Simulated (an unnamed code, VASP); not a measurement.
CuO: VASP beside the unnamed code

Contents of INCAR:

```
ALGO = Normal
EDIFF = 1E-7
ENCUT = 520
GGA = PE
ISIF = 2
ISMEAR = -1
LASPH = T
LCHARG = F
LREAL = F
LWAVE = F
NBANDS = 16
NELM = 100
PREC = Accurate
SIGMA = 0.05
```

KPOINTS

```
k-points
0
Gamma
  10 10 10
```

POSCAR

```
CuO
1.0
    0.0000000000      2.3272527300      2.3272527300
    2.3272527300      0.0000000000      2.3272527300
    2.3272527300      2.3272527300      0.0000000000
Cu O
1 1
Direct
    0.0000000000      0.0000000000      0.0000000000
    0.2500000000      0.2500000000      0.2500000000
```

The input input.yaml:

```yaml
crystal:
  lattice:
    - [0.0, 2.32725273, 2.32725273]
    - [2.32725273, 0.0, 2.32725273]
    - [2.32725273, 2.32725273, 0.0]
  atoms:
    - { symbol: Cu, position: [0.0, 0.0, 0.0] }
    - { symbol: O, position: [0.25, 0.25, 0.25] }
hamiltonian:
  xc: pbe
  pseudopotentials: { kind: paw }
kpoints:
  mp_grid: { grid: [10, 10, 10] }
scf:
  occupations: { method: fermi_dirac, width: 0.05 }
output:
  forces: true
  stress: true
  eigenvalues: true
  write_density: true
  write_potential: true
  elf: true
  volumetric_format: npy
```

Measurements of this composition are mostly on another form, of space group No. 15.

Alike in both runs: task single point; functional PBE; k mesh 10 × 10 × 10; occupations fermi-dirac, width 0.05 eV; no spin polarisation.

|  | VASP | unnamed code |
| --- | --- | --- |
| version | VASP 6.6.1 | unnamed code |
| potentials or method | VASP PAW PBE potentials, release 64 (Cu, O) | unnamed-code PAW |
| plane-wave cutoff (eV) | 520 | 420 |
| valence electrons in the cell | 17 | 25 |

```csv
,VASP,unnamed code,unnamed code less VASP
gap on the k mesh at the Fermi level (eV),none,none,-
pressure (GPa),-9.1,-9.6,-0.46
```

A gap of «none» marks a metal or a gap that the smearing closes. The two sets of potentials don't hold the same shells in valence.

Caveats: an odd number of electrons without spin polarisation forces a metal; a magnetic or distorted state may lie lower; the run has no spin polarisation; semilocal functionals often make such compounds metallic where correlation or magnetic order opens a gap, which also shifts bond lengths; the pressure holds a Pulay correction of +0.6 GPa for the finite cutoff (unnamed code). With open d or f shells a metallic result of PBE can be an artefact of self-interaction; +U or a hybrid may open a gap.

How long it took:

|  | VASP | unnamed code |
| --- | --- | --- |
| wall time | not given | 3.7 s |
| run on | 1 core | 2 threads |
| processor | Intel Xeon 6975P-C (Granite Rapids) | AMD EPYC (Zen 3) |
| launch command | `mpirun -np 1 vasp_std > vasp.out` | `dft run input.yaml --threads 2 --pin off --max-ram 5632MiB --backend cpu --events-out ev --progress --plain --runs-dir out` |

Each time is that of a single run on a shared host, so it is rough. A time includes anything else that the run computed. The unnamed code was a development build.
